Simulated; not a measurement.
Theory: DFT PBE, scalar-relativistic, plane waves, PAW, and for the lanthanide a 4f-in-core norm-conserving potential. All cells share a 690 eV cutoff and Γ-centred k meshes spaced about 0.3 Å⁻¹ or finer (0.25 for metals, 2π included). No spin polarisation.

Temperature and zero-point effects are left out.

Compare these two cells of Tb2Se3, each relaxed at this level.

A.

```
Tb Se
1.0
     3.98966    0.00000    0.00000
     0.00000    3.98966    0.00000
     0.00000    0.00000    8.12123
Tb Se
2 3
Direct
  0.50000 0.00000 0.26206
  0.00000 0.50000 0.73794
  0.00000 0.00000 0.00000
  0.50000 0.00000 0.63446
  0.00000 0.50000 0.36553
```

B.

```
Tb Se
1.0
    -2.05299    2.85149    6.42331
     2.05299   -2.85149    6.42331
     2.05299    2.85149   -6.42331
Tb Se
2 3
Direct
  0.65904 0.15904 0.50000
  0.34096 0.84096 0.50000
  0.50000 0.50000 0.00000
  0.18576 0.18576 0.00000
  0.81424 0.81424 0.00000
```

Task: Which form is favoured at zero pressure, and by what margin per atom?

Result: B is lower, by 25 meV/atom. A has space group P-4m2 (No. 115), 25.9 Å³/atom and a gap of 0.21 eV on its mesh; B has space group Immm (No. 71), 30.1 Å³/atom and a gap of 1.28 eV. Counting Se atoms around Tb (those within 1.25 times the shortest such distance or 1.15 times the sum of covalent radii, 1.27 where that leaves under three), A has Tb 7 and B has Tb 6. The lower one is the more open, so pressure narrows the difference. In A, Tb is surrounded by 7 Se at 2.92–3.02 Å; Se on a site of symmetry -4m2 has 4 Tb at 2.92 Å; Se on a site of symmetry 2mm has 5 Tb at 2.94–3.02 Å. In B, around Tb lie 6 Se at 2.86–2.90 Å; Se on a site of symmetry mmm is surrounded by 4 Tb at 2.90 Å; Se on a site of symmetry mm2 has 4 Tb at 2.86–2.87 Å. Both come from trial cells of a structure search.

Kohn–Sham gaps at this level usually fall short of measured ones. Small gaps are read on the mesh alone, and bands can cross between its points. With atoms moved at random, B came back. A had no clear such test and can be a saddle point.

The lanthanide is trivalent by construction, without f bands, f moments or other valences.

Timing: of two of the runs behind this (PBE cell relaxation; inputs of 5 atoms), the shorter took 2.4 min of wall time and the longer 4.3 min, on one thread of Intel Xeon 6975P-C (Granite Rapids). Launch command: `dft run input.yaml --threads 1 --pin off --max-ram 2816MiB --backend cpu --events-out ev --progress --plain --runs-dir out`. The hosts were shared with other jobs. The program was a development build.
